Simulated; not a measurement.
The elements of this relaxed trial crystal are hidden behind letters.

```
lattice vectors (Å)
   4.3088    0.0000    0.0000
  -2.1544    3.7315    0.0000
   0.0000    0.0000   21.2787
fractional positions
X 0.6667 0.3333 0.1668
Z 0.6667 0.3333 0.4973
Z 0.6667 0.3333 0.8366
Z 0.3333 0.6667 0.0065
Z 0.3333 0.6667 0.3278
Z 0.3333 0.6667 0.6670
Q 0.6667 0.3333 0.2838
Q 0.6667 0.3333 0.6232
Q 0.6667 0.3333 0.9625
Q 0.3333 0.6667 0.1330
Q 0.3333 0.6667 0.4536
Q 0.3333 0.6667 0.7929
```

Method: DFT PBE, scalar-relativistic, plane waves, PAW. Settings of the last relaxation (12-atom cell): 420 eV, 12×12×2 k points, Gaussian smearing of 0.10 eV, no spin polarisation.

```
Space group                                 : P3m1 (No. 156)
Conventional cell                           : a = 4.309 Å, c = 21.279 Å
Volume per atom                             : 28.51 Å³
Density                                     : 5.10 g/cm³
Formation energy                            : −0.26 eV/atom
Gap on the 12×12×2 mesh of the 12-atom cell : 0 eV (the bands meet within 0.015 eV)
```

Energies are uncorrected and count from the elements' standard states at the same level.

Question: X is a p-block element of period 3, Z is a p-block element of period 5 and Q is a p-block element of period 4. Which elements are they?

Answer: X = Al, Z = In, Q = As, so the formula is AlIn5As6. Density times volume gives a mean mass of 5.10 × 28.51/1.6605 = 87.6 u per atom, and this set has 87.6 u. Al is surrounded by 4 As at 2.49–2.59 Å; In on its first site is surrounded by 4 As at 2.66–2.68 Å; around As on its first site lie 1 Al at 2.49 Å and 3 In at 2.66 Å; 9 more sites not described. Other sets within the hints have nearly the same mass, so mass alone doesn't settle it; this one was computed.

The zero gap may come from the functional, which often closes small gaps. A structure relaxed within its symmetry needn't be a true minimum.

Wall times with 12 atoms in the input, where recorded: PBE single point, 13 s; PBE cell relaxation (2 runs), 86 s to 7.4 min each. They ran on one thread of Intel Xeon Platinum 8375C (Ice Lake). Launch command: `dft run input.yaml --threads 1 --pin off --max-ram 2560MiB --backend cpu --events-out ev --progress --plain --runs-dir out`. This isn't a like-for-like benchmark. The hosts were shared, so the times are rough. The program was a development build.
